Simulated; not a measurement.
Theory: DFT PBE, scalar-relativistic, plane waves, PAW. All cells share a 420 eV cutoff and Γ-centred k meshes spaced at most about 0.3 Å⁻¹ (about 0.25 or finer for metals, 2π included). No spin polarisation.

All energies are static (0 K, no zero-point motion).

Question: Order these relaxed structures of OsF2 by energy, lowest first, with the energy over the lowest of them.
1.

```cif
data_structure
_symmetry_space_group_name_H-M 'P6/mmm'
_symmetry_Int_Tables_number 191
_cell_length_a 3.8943
_cell_length_b 3.8943
_cell_length_c 2.5707
_cell_angle_alpha 90.000
_cell_angle_beta 90.000
_cell_angle_gamma 120.000
_cell_volume 33.76
loop_
_atom_site_label
_atom_site_type_symbol
_atom_site_symmetry_multiplicity
_atom_site_Wyckoff_symbol
_atom_site_fract_x
_atom_site_fract_y
_atom_site_fract_z
_atom_site_occupancy
Os1 Os 1 b 0.00000 0.00000 0.50000 1
F1 F 2 d 0.33333 0.66667 0.50000 1
```

2.

```cif
data_structure
_symmetry_space_group_name_H-M 'R-3m:H'
_symmetry_Int_Tables_number 166
_cell_length_a 3.3805
_cell_length_b 3.3805
_cell_length_c 14.8838
_cell_angle_alpha 90.000
_cell_angle_beta 90.000
_cell_angle_gamma 120.000
_cell_volume 147.30
loop_
_atom_site_label
_atom_site_type_symbol
_atom_site_symmetry_multiplicity
_atom_site_Wyckoff_symbol
_atom_site_fract_x
_atom_site_fract_y
_atom_site_fract_z
_atom_site_occupancy
Os1 Os 3 a 0.00000 0.00000 0.00000 1
F1 F 6 c 0.66667 0.33333 0.05829 1
```

3.

```cif
data_structure
_symmetry_space_group_name_H-M 'P4/mmm'
_symmetry_Int_Tables_number 123
_cell_length_a 3.9938
_cell_length_b 3.9938
_cell_length_c 2.5008
_cell_angle_alpha 90.000
_cell_angle_beta 90.000
_cell_angle_gamma 90.000
_cell_volume 39.89
loop_
_atom_site_label
_atom_site_type_symbol
_atom_site_symmetry_multiplicity
_atom_site_Wyckoff_symbol
_atom_site_fract_x
_atom_site_fract_y
_atom_site_fract_z
_atom_site_occupancy
Os1 Os 1 a 0.00000 0.00000 0.00000 1
F1 F 2 e 0.00000 0.50000 0.50000 1
```

Answer: 1 (0 meV/atom), 2 (124 meV/atom), 3 (274 meV/atom). Forms: cell 1 P6/mmm; cell 2 cadmium chloride type, R-3m; cell 3 P4/mmm. Counting F atoms around Os (those within 1.25 times the shortest such distance or 1.15 times the sum of covalent radii): cell 1 has Os 6; cell 2 has Os 6; cell 3 has Os 8. All come from invented guesses.

Weakly bound directions are ill-defined at this level, which has no dispersion term (R-3m), and this can change margins and order among such cells. These runs have no spin–orbit coupling, which can matter for Os. Cells relaxed within their symmetry can be saddle points. Some structure types and database cells were kept out of the candidates from the start, so a known form may be missing.
